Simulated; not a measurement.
**Notes on SbAsS**

```xyz
12
Lattice="7.6137 -0.0794 -0.0836 -0.0960 9.1304 -0.1199 -0.0418 -0.0496 3.7776" Properties=species:S:1:pos:R:3 pbc="T T T"
Sb    1.0008    1.2437    1.0953
Sb    6.4237    7.8067    2.5502
Sb    4.8862    3.3305    0.7458
Sb    2.5860    5.8525    2.8378
S     5.9987    0.1845    0.9372
S     1.4180    8.7068    2.7113
S     2.2187    4.0831    0.7602
S     5.3135    4.7559    2.6939
As    3.4780    7.4781    0.8216
As    3.8732    1.5267    2.7652
As    7.3403    6.1110    0.7777
As    0.0090    2.8768    2.6942
```

Single point with r2SCAN, no spin polarisation. Cutoff 500 eV, PAW datasets, 3×2×5 (shifted by 0.5, 0.5, 0 steps) k mesh, fermi-dirac filling (width 0.1 eV).

Q: Is there a gap?

A: It is a metal, with about 9.4 states/eV a cell as the mean within 0.25 eV of the Fermi level, mostly As p (57 %) and S p (21 %).

Q: What do density and ELF say about some of the short contacts?

A: Sb–S at 2.36 Å: least valence density 0.66 e/Å³ and ELF 0.50 there. Sb–As at 2.49 Å: least valence density 0.58 e/Å³ and ELF 0.67 there. As–S at 3.02 Å: least valence density 0.19 e/Å³ and ELF 0.27 there. Both are smooth PAW fields, read partly inside the augmentation spheres.

Q: Where is the largest force?

A: The largest is on S8: 2.55 eV/Å, components (0.06, 2.54, 0.08). It makes 127° with the line to a nearest neighbour, Sb3 at 2.40 Å.

Q: Is it stable against the elements?

A: 0.57 eV an atom against the elements' usual phases (free molecules for gases, crystals otherwise, with no correction for O₂ or N₂), so at this geometry it isn't bound against them. Relaxing would lower it.

Q: What does the stress say?

A: The pressure is 7.5 GPa (compression positive), so with the atoms held at these fractions the cell would first expand; the forces are large, so a full relaxation may end otherwise. The principal stresses -0.5, 7.1, 15.8 GPa differ, so its shape would change too.

Origin: a known structure type with other elements, at an estimated volume, so it need not be a known compound. Caveats: many states at the Fermi level without spin polarisation, so a magnetic state may lie lower; the k mesh is coarse if the cell is a metal; atoms or cell far from equilibrium.

Cost: the run behind this (12 atoms in its input) needed 77 s of wall time on one thread (processor not recorded). The program was a development build.
